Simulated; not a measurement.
A relaxed cell of HRh is given with its symmetry left out. The cell was found from a structure generator's guess, not taken from experiment.

All numbers below come from DFT PBE, scalar-relativistic, plane waves, PAW. Cutoff 420 eV, Γ-centred mesh, Gaussian smearing, collinear spin.

```yaml
crystal:
  lattice:
    - [0.00000, 2.07549, 2.07549]
    - [2.07549, 0.00000, 2.07549]
    - [2.07549, 2.07549, 0.00000]
  atoms:
    - { symbol: H, position: [0.75000, 0.75000, 0.75000] }
    - { symbol: Rh, position: [0.50000, 0.50000, 0.50000] }
```

The zero of energy is the elements' standard structures at the same level (H₂ as a molecule); no fitted shifts are applied.

Q: What space group does it have?

A: F-43m (No. 216), the zinc blende type. Conventional cell: a = 4.151 Å. H has 4 Rh at 1.80 Å; Rh is surrounded by 4 H at 1.80 Å.

Q: What is its formation energy per atom?

A: +0.09 eV/atom. A positive value: parting into the elements would lower its energy.

Q: Is it a metal?

A: Yes, bands cross the Fermi level on the 22×22×22 mesh.

Q: Which magnetic moments does it keep?

A: 0.29 μB per atom net, the space between the atoms included; by site: Rh 0.4 μB.

The last run used collinear spin, a 22×22×22 mesh for its 2-atom cell and Gaussian smearing of 0.10 eV. With hydrogen, zero-point motion can shift formation energies by some tens of meV/atom. The magnetic state reached may not be the lowest. A structure relaxed within its symmetry needn't be a true minimum.

Wall times with 2 atoms in the input, where recorded: PBE single point (2 runs), 1.7 to 4.2 s each; PBE cell relaxation (2 runs), 23 to 90 s each. They ran on one thread of Intel Xeon at 2.7 GHz. Launch command: `dft run input.yaml --threads 1 --pin off --max-ram 2560MiB --backend cpu --events-out ev --progress --plain --runs-dir out`. Each time covers all that its run computed. The hosts were shared, so the times are rough. The program was a development build.
